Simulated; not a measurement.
Method: DFT PBE, scalar-relativistic, plane waves, PAW, and for the lanthanide a 4f-in-core norm-conserving potential. Settings: cutoff 690 eV, Γ-centred meshes spaced at most about 0.3 Å⁻¹, and about 0.25 Å⁻¹ or finer for metals (2π included), Gaussian smearing. Cells run with spin keep no moment; the others have no spin polarisation.

These are static total energies at zero pressure.

Two relaxed structures of HoNbSe₃:

A.

Space group Pm-3m (No. 221). a = 5.011 Å, b = 5.011 Å, c = 5.011 Å, α = 90.00°, β = 90.00°, γ = 90.00°
| atom | site | symmetry | x | y | z |
| --- | --- | --- | --- | --- | --- |
| Ho | 1b | m-3m | 0.5000 | 0.5000 | 0.5000 |
| Nb | 1a | m-3m | 0.0000 | 0.0000 | 0.0000 |
| Se | 3d | 4/mm.m | 0.5000 | 0.0000 | 0.0000 |

B.

Space group P6mm (No. 183). a = 4.696 Å, b = 4.696 Å, c = 7.805 Å, α = 90.00°, β = 90.00°, γ = 120.00°
| atom | site | symmetry | x | y | z |
| --- | --- | --- | --- | --- | --- |
| Ho | 1a | 6mm | 0.0000 | 0.0000 | 0.9302 |
| Nb | 1a | 6mm | 0.0000 | 0.0000 | 0.2828 |
| Se | 2b | 3m. | 0.3333 | 0.6667 | 0.1697 |
| Se | 1a | 6mm | 0.0000 | 0.0000 | 0.5934 |

Question: Which would you expect to be lower, and how large is the difference?

Answer: A is lower, by 0.34 eV/atom. A has the cubic perovskite type, space group Pm-3m (No. 221), 25.2 Å³/atom and no gap on its mesh; B has space group P6mm (No. 183), 29.8 Å³/atom and no gap. Counting Se atoms around Ho and Nb (those within 1.25 times the shortest such distance or 1.15 times the sum of covalent radii, 1.27 where that leaves under three; a plus sign parts nearer from farther groups), A has Ho 12, Nb 6 and B has Ho 1+6, Nb 1+6. The denser one is the lower, and pressure would at first widen the difference. In A, around Ho lie 12 Se at 3.54 Å; around Nb lie 6 Se at 2.51 Å; around Se lie 2 Nb at 2.51 Å, 4 Ho at 3.54 Å and 8 Se at 3.54 Å. In B, around Ho lie 1 Se at 2.63 Å, 1 Nb at 2.75 Å and 6 Se at 3.29 Å; Nb has 1 Se at 2.42 Å, 1 Ho at 2.75 Å and 6 Se at 2.85 Å; around Se on a site of symmetry 3m lie 3 Se at 2.71 Å, 3 Nb at 2.85 Å and 3 Ho at 3.29 Å; 1 more site not described. Both come from invented guesses. The lowest form computed isn't among them: it has space group P4mm (No. 99), 31.2 Å³/atom and lies 282 meV/atom below the best shown.

Cells relaxed within their symmetry can be saddle points. Some types were kept out of the candidates beforehand, so the set may lack a known form.

The lanthanide is trivalent by construction, without f bands, f moments or other valences.
